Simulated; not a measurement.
Crystal: TaP.

```
Ta P
1.0
     2.91870    0.00000    0.00000
    -1.45935    2.52767    0.00000
     0.00000    0.00000    4.95067
Ta P
1 1
Direct
  0.00000 0.00000 0.50000
  0.00000 0.00000 0.00000
```

The cell was built by a generator and needn't be a form met in nature.

Program: an electronic-structure code. Alike in all runs: task single point; potentials or basis built-in PAW; cell as given; cutoff (eV) 420; smearing fermi-dirac 0.05 eV; the mesh is coarse, so values aren't converged.

Order these runs on this cell by their pressure, lowest first.
A. level B3LYP; spin off; k mesh 5 × 5 × 3
B. level PBEsol0; spin off; k mesh 5 × 5 × 3
C. level PBE0; spin SOC, no magnetisation; k mesh 4 × 4 × 3

B (-6.9 GPa), C (-3.1 GPa), A (2.9 GPa).

Caveats: all runs use coarse meshes; the PAW data sets come from PBE, with cores solved anew for the run's functional, which leaves a small shift of forces and pressure; the thresholds are loose for stress.

Wall times with 2 atoms in the input: PBEsol0 single point, 9.5 s; B3LYP single point, 10 s; PBE0 single point with spin-orbit coupling, 20 s. They ran on one NVIDIA H100 GPU, with 2 threads of AMD EPYC 7R13 (Zen 3). This isn't a like-for-like benchmark. The hosts were shared, and the program was a development build.
